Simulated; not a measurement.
Is this Hf3ZrS8 structure a true minimum?

The structure comes from a generated guess, relaxed at this level; another structure or a mixture of phases may lie lower.

Theory: DFT PBE, scalar-relativistic, plane waves, PAW. Settings: cutoff 420 eV, Γ-centred mesh 6×6×6 on the computed 12-atom cell, Gaussian smearing of 0.02 eV; no spin polarisation.

The cell below (12 atoms, space group C2/m (No. 12)) is relaxed within its symmetry.

```
CELL_PARAMETERS angstrom
6.33963 -3.66019 -0.00006
6.33963 3.66019 -0.00006
-6.33958 0.00000 6.82058
ATOMIC_POSITIONS crystal
Zr 0.00000 0.00000 0.00000
Hf 0.50000 0.50000 0.00000
Hf 0.50000 0.00000 0.00000
Hf 0.00000 0.50000 0.00000
S 0.56074 0.56074 0.78815
S 0.06164 0.06164 0.78772
S 0.06164 0.55828 0.78771
S 0.55828 0.06164 0.78771
S 0.93836 0.44172 0.21229
S 0.44172 0.93836 0.21229
S 0.43926 0.43926 0.21185
S 0.93836 0.93836 0.21228
```

For the test it was strained at random (σ = 1.5 % a component), the atoms were moved at random (σ = 0.10 Å), and all was relaxed again on a coarse 2×2×2 mesh (in the run’s order of axes) with 0.10 eV smearing, with no symmetry imposed.

No dispersion correction is applied, so the spacing and binding between layers, chains or molecules are poorly described. These runs have no spin–orbit coupling, which can matter for Hf.

Q: What happens?

A: It returns, within 1 meV/atom of the unmoved cell on that mesh and with the same symmetry when read at 0.1 Å (P-1 at 0.01 Å, so small strains and shifts remain). No instability shows in this cell; modes of other wave vectors, which need another repeat, aren't tested.

Wall-clock times with 12 atoms in the input, where recorded: PBE single point, 6.9 s; PBE cell relaxation (2 runs), 82 s to 9.2 min each. They ran on 4 threads of AMD EPYC (Zen 3). Launch command: `dft run input.yaml --threads 4 --pin off --max-ram 8192MiB --backend cpu --events-out ev --progress --plain --runs-dir out`. This isn't a like-for-like benchmark. The hosts were shared, and the program was a development build.
